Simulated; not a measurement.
F started in the widest void in zincblende ZnS, 65 atoms, charge +1

All numbers come from an electronic-structure code (PAW, plane waves, no spin–orbit coupling) at the single k point (¼, ¼, ¼) without its symmetry partners. The atoms were relaxed with PBEsol in a fixed cell; other functionals are single points on those atoms unless said otherwise. The valence top and gap of the host come from its small cell on a dense mesh, with the band extrema sought between the mesh points, lined up by the mean potential, PBEsol gap 2.09 eV, HSE06 (atoms relaxed with HSE06) gap 3.46 eV. The charge correction uses an assumed dielectric constant of 8.3.

Relaxed structure:

```yaml
crystal:
  lattice:
    - [10.71254, 0.00000, 0.00000]
    - [0.00000, 10.71254, 0.00000]
    - [0.00000, 0.00000, 10.71254]
  atoms:
    - { symbol: Zn, position: [0.99695, 0.99803, 0.00370] }
    - { symbol: Zn, position: [0.00130, 0.99863, 0.50092] }
    - { symbol: Zn, position: [0.99964, 0.49731, 0.00038] }
    - { symbol: Zn, position: [0.00295, 0.49500, 0.50127] }
    - { symbol: Zn, position: [0.49715, 0.00127, 0.00428] }
    - { symbol: Zn, position: [0.49863, 0.00141, 0.50215] }
    - { symbol: Zn, position: [0.49894, 0.49982, 0.00168] }
    - { symbol: Zn, position: [0.49671, 0.48178, 0.48162] }
    - { symbol: Zn, position: [0.24835, 0.24781, 0.00166] }
    - { symbol: Zn, position: [0.25038, 0.24990, 0.50194] }
    - { symbol: Zn, position: [0.23838, 0.75157, 0.01191] }
    - { symbol: Zn, position: [0.24814, 0.74519, 0.50202] }
    - { symbol: Zn, position: [0.74786, 0.25010, 0.99960] }
    - { symbol: Zn, position: [0.75114, 0.24241, 0.49873] }
    - { symbol: Zn, position: [0.74822, 0.74547, 0.00208] }
    - { symbol: Zn, position: [0.75565, 0.76336, 0.49481] }
    - { symbol: Zn, position: [0.24663, 0.99801, 0.25322] }
    - { symbol: Zn, position: [0.24589, 0.00127, 0.75286] }
    - { symbol: Zn, position: [0.24970, 0.49717, 0.25034] }
    - { symbol: Zn, position: [0.24874, 0.49947, 0.75111] }
    - { symbol: Zn, position: [0.74894, 0.99861, 0.24884] }
    - { symbol: Zn, position: [0.74840, 0.00135, 0.75161] }
    - { symbol: Zn, position: [0.74886, 0.49502, 0.24737] }
    - { symbol: Zn, position: [0.76817, 0.48262, 0.75292] }
    - { symbol: Zn, position: [0.99962, 0.24758, 0.25035] }
    - { symbol: Zn, position: [0.00355, 0.24275, 0.75440] }
    - { symbol: Zn, position: [0.99458, 0.74704, 0.25572] }
    - { symbol: Zn, position: [0.99999, 0.74853, 0.75204] }
    - { symbol: Zn, position: [0.49553, 0.24255, 0.24630] }
    - { symbol: Zn, position: [0.49923, 0.24935, 0.75118] }
    - { symbol: Zn, position: [0.49838, 0.74856, 0.25055] }
    - { symbol: Zn, position: [0.46150, 0.78298, 0.78867] }
    - { symbol: S, position: [0.12380, 0.12216, 0.12601] }
    - { symbol: S, position: [0.12571, 0.12309, 0.62489] }
    - { symbol: S, position: [0.11795, 0.62120, 0.13173] }
    - { symbol: S, position: [0.12286, 0.62249, 0.62656] }
    - { symbol: S, position: [0.62499, 0.12310, 0.12384] }
    - { symbol: S, position: [0.62355, 0.12399, 0.62641] }
    - { symbol: S, position: [0.62325, 0.62269, 0.12697] }
    - { symbol: S, position: [0.65660, 0.59260, 0.59249] }
    - { symbol: S, position: [0.37405, 0.37269, 0.12463] }
    - { symbol: S, position: [0.37634, 0.37611, 0.62540] }
    - { symbol: S, position: [0.37240, 0.87427, 0.12790] }
    - { symbol: S, position: [0.36942, 0.87646, 0.62478] }
    - { symbol: S, position: [0.87491, 0.37204, 0.12424] }
    - { symbol: S, position: [0.88267, 0.36189, 0.62177] }
    - { symbol: S, position: [0.87254, 0.87017, 0.12676] }
    - { symbol: S, position: [0.87539, 0.87617, 0.62861] }
    - { symbol: S, position: [0.37229, 0.12270, 0.37645] }
    - { symbol: S, position: [0.37398, 0.12409, 0.87570] }
    - { symbol: S, position: [0.37487, 0.62239, 0.37565] }
    - { symbol: S, position: [0.36144, 0.62427, 0.88814] }
    - { symbol: S, position: [0.87598, 0.11972, 0.37361] }
    - { symbol: S, position: [0.87332, 0.12288, 0.87763] }
    - { symbol: S, position: [0.86881, 0.61755, 0.38092] }
    - { symbol: S, position: [0.87405, 0.62266, 0.87486] }
    - { symbol: S, position: [0.12538, 0.37198, 0.37458] }
    - { symbol: S, position: [0.12493, 0.37276, 0.87565] }
    - { symbol: S, position: [0.12317, 0.87012, 0.37717] }
    - { symbol: S, position: [0.12201, 0.87438, 0.87750] }
    - { symbol: S, position: [0.62778, 0.36163, 0.36669] }
    - { symbol: S, position: [0.62417, 0.37688, 0.87320] }
    - { symbol: S, position: [0.62126, 0.87606, 0.37495] }
    - { symbol: S, position: [0.62531, 0.87678, 0.88033] }
    - { symbol: F, position: [0.54500, 0.62944, 0.70161] }
```

Chemical potentials μ are those of reference phases of the elements at zero temperature by the same functional (the usual solids, diamond for C, grey Sn, and the molecules H2, N2, O2, F2, Cl2, Br2 and S8).

```tsv
functional	E(defect) − E(host) − Σ nμ + q·E_VBM (eV)	monopole (eV)	alignment (eV)	formation energy at E_F = VBM (eV)	moment (μB)	wall time, shared host
PBEsol	-0.97	0.23	-0.06	-0.80	0 (no spin)	12 s on NVIDIA GB200 (relaxation)
HSE06 (atoms relaxed with HSE06)	-1.25	0.23	-0.06	-1.08	0 (no spin)	37 s on NVIDIA GB200 (relaxation)
```

(1) How does the monopole term follow by hand for this cubic cell?

HSE06 (atoms relaxed with HSE06) one-electron levels near the gap (the ten most localised at most), from the host's valence top, not corrected for the charge's images:

```
level (eV)  spin  filling  atoms sharing it  element of the atom with most weight
     -0.08  both     2.00              45.2                                spread
     -0.05  both     2.00              47.1                                spread
      3.12  both     0.00               3.3                                     S
```

All elements are taken at their own reference at once; growth conditions shift these energies, within the limits that competing phases set.

One k point and a cell of this size can leave errors of several tenths of an eV in such numbers.

Results:

(1) q²·α·e²/(4πε₀)/(2εL) with the Madelung constant α = 2.837 and e²/4πε₀ = 14.40 eV·Å: 1 × 2.837 × 14.40 / (2 × 8.3 × 10.713) = 0.23 eV.
